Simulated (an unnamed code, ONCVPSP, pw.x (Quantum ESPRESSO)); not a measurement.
**Cl (Z = 17): does the ONCV potential hold in the solid?**

- Element: Cl
- Generator: ONCVPSP 4.0.1.1 (patched build)
- Type: optimised norm-conserving Vanderbilt (ONCV)
- Functional: PBE
- Relativity: scalar-relativistic
- Frozen core: [Ne]
- Valence charge: 7
- Reference configuration: 3s2 3p5
- Partial waves: 3s: rc 1.20 bohr, ncon 5, nbas 10, qcut 5.3 1/bohr, local; 3p: rc 1.25 bohr, ncon 4, nbas 7, qcut 7.3 1/bohr, 2 projectors, debl 0.8 Ha; d scattering state at 0.35 Ha: rc 1.35 bohr, ncon 3, nbas 7, qcut 6.1 1/bohr, 1 projector
- Local potential: the s channel
- Core correction: none

Atomic tests: cutoffs needed: 16 Ha and 58 Ha (the cutoffs (Ha) at which the residual kinetic energy of the hardest occupied pseudo-wave falls to 1 and 0.1 mHa per electron); ghost test: no bound ghost flagged; GHOST(+) flags only above 600 eV; largest excitation error: +152 meV (all-electron minus pseudo) for 3s2 3p1, out of 4 test configurations.

Crystal test: fcc Cl in pw.x 7.5, no spin, 13³ k-points, Fermi–Dirac smearing 0.01 Ry, cutoffs 135/540 Ry. The reference is all-electron LAPW (unnamed code) with the same functional, mesh and smearing; V0 and B0 come from Birch–Murnaghan fits to the pressures at five volumes. Errors are pseudo minus all-electron; Δ is the rms difference of the E(V) curves that follow from these fits, minima aligned, over ±6 % about the mean V0. Mesh and smearing are coarse, so the numbers serve the comparison and aren't converged zero-temperature values; the lattice is a test structure that the element need not adopt.

```tsv
V (Å³/atom)	P all-electron (GPa)	P pseudo (GPa)
20.679	1.52	1.50
21.223	0.66	0.64
21.767	-0.06	-0.08
22.311	-0.67	-0.69
22.855	-1.19	-1.20
```

All-electron: a0 = 4.429 Å (V0 = 21.72 Å³/atom), B0 = 26.9 GPa.

Pseudopotential: mean pressure error (GPa): -0.02; a0 (Å): 4.428; a0 error (%): -0.03; B0 error (%): +0.2; Δ (meV/atom): 0.1.

Task: At the middle volume, how do free energy and pressure move when the wave cutoff is lowered (ecutrho kept at four times it)?

Result:

| cutoff (Ry) | shift of F (meV/atom) | shift of P (GPa) |
| --- | --- | --- |
| 61 | +12.4 | -0.17 |
| 81 | +8.9 | -0.02 |
| 108 | +1.7 | -0.08 |

The run at the middle volume (84 k-points, 6 iterations) took about 2 min on one core of a shared host (Neoverse-N1, 64 threads, 124 GiB, load 56).
